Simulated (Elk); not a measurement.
# Band table of Os (fcc type), speed of light × 100

```
Os
1.0
     0.00000    1.89917    1.89917
     1.89917    0.00000    1.89917
     1.89917    1.89917    0.00000
Os
1
Direct
  0.00000 0.00000 0.00000
```

The cell is a prototype at a set volume, not relaxed; it needn't be the stable phase.

All numbers are LDA results (non-relativistic) from Elk 11.2.3 (with local patches), with a Γ-centred 17×17×17 k mesh, Fermi–Dirac smearing of 0.082 eV, R·Kmax = 7.5, lmax = 8, sphere radii Os 2.34 bohr, no spin polarisation. Methods: all-electron APW+lo with Dirac cores.

This run: fcc, speed of light scaled by 100.

The speed of light is scaled for the sake of the experiment: × 100 is the non-relativistic limit, where spin–orbit splittings vanish.

Elk's basis wasn't converged run by run.

Path points, in fractions of the reciprocal vectors: Γ (0.000, 0.000, 0.000), X (0.500, 0.000, 0.500), U (0.625, 0.250, 0.625), K (0.375, 0.375, 0.750), L (0.500, 0.500, 0.500), W (0.500, 0.250, 0.750). The distance column jumps between branches of the path. Levels in eV from the Fermi level; bands 12 to 17, counted from the lowest band of the run. The gap is zero.

```
# k(1/Å) point b12 b13 b14 b15 b16 b17
0.000 Γ -7.58 -3.29 -3.29 -3.29 -0.19 -0.19
0.236 - -7.28 -3.57 -3.09 -3.09 -0.51 -0.09
0.473 - -6.47 -4.26 -2.50 -2.50 -1.27 0.20
0.709 - -5.72 -5.12 -1.71 -1.52 -1.52 0.65
0.945 - -5.96 -5.93 -0.73 -0.28 -0.28 1.18
1.182 - -6.70 -6.62 1.13 1.13 1.28 1.69
1.418 - -7.31 -7.03 2.11 2.42 2.42 3.30
1.654 X -7.55 -7.18 2.24 2.98 2.98 4.22
1.849 - -7.39 -6.99 1.54 1.91 2.86 5.82
2.044 - -7.05 -6.34 -0.16 1.10 2.47 8.05
2.239 U -6.58 -5.37 -1.62 0.16 1.90 9.85
3.252 K -6.58 -5.37 -1.62 0.16 1.90 9.85
3.471 - -5.90 -4.28 -2.93 -0.77 1.09 8.30
3.691 - -5.15 -3.85 -3.63 -1.41 0.18 6.70
3.910 - -4.61 -4.37 -3.45 -1.72 -0.75 4.70
4.129 - -4.90 -4.49 -3.06 -1.67 -1.60 2.55
4.349 - -5.72 -4.27 -2.66 -2.31 -1.31 0.83
4.568 - -6.62 -3.86 -2.85 -2.75 -0.83 -0.02
4.787 - -7.32 -3.47 -3.18 -3.13 -0.37 -0.18
5.007 Γ -7.58 -3.29 -3.29 -3.29 -0.19 -0.19
5.245 - -7.28 -3.47 -3.15 -3.15 -0.29 -0.29
5.484 - -6.56 -3.68 -2.85 -2.85 -0.40 -0.40
5.723 - -6.22 -3.04 -2.80 -2.80 -0.01 -0.01
5.962 - -6.49 -3.05 -3.05 -1.32 0.93 0.93
6.200 - -6.81 -3.33 -3.33 0.55 1.87 1.87
6.439 L -6.94 -3.43 -3.43 1.45 2.27 2.27
6.634 - -6.74 -3.63 -3.24 0.18 2.22 3.70
6.829 - -6.23 -4.16 -2.66 -1.22 2.08 5.56
7.024 - -5.55 -4.80 -2.42 -1.79 1.91 7.43
7.219 - -5.35 -4.86 -3.32 -0.94 2.01 9.26
7.414 - -5.71 -4.31 -3.89 -0.65 2.60 10.83
7.609 W -5.85 -4.09 -4.09 -0.69 2.96 11.58
7.816 - -6.18 -5.40 -2.48 -0.18 2.96 9.99
8.022 - -6.83 -6.37 -0.65 0.90 2.98 8.02
8.229 - -7.35 -6.98 1.34 1.85 2.98 5.90
8.436 X -7.55 -7.18 2.24 2.98 2.98 4.22
```

The Elk run behind this took 34 s of wall time on one thread of Arm Neoverse V1. The command was `OMP_NUM_THREADS=1 elk`. The host was shared with other jobs.
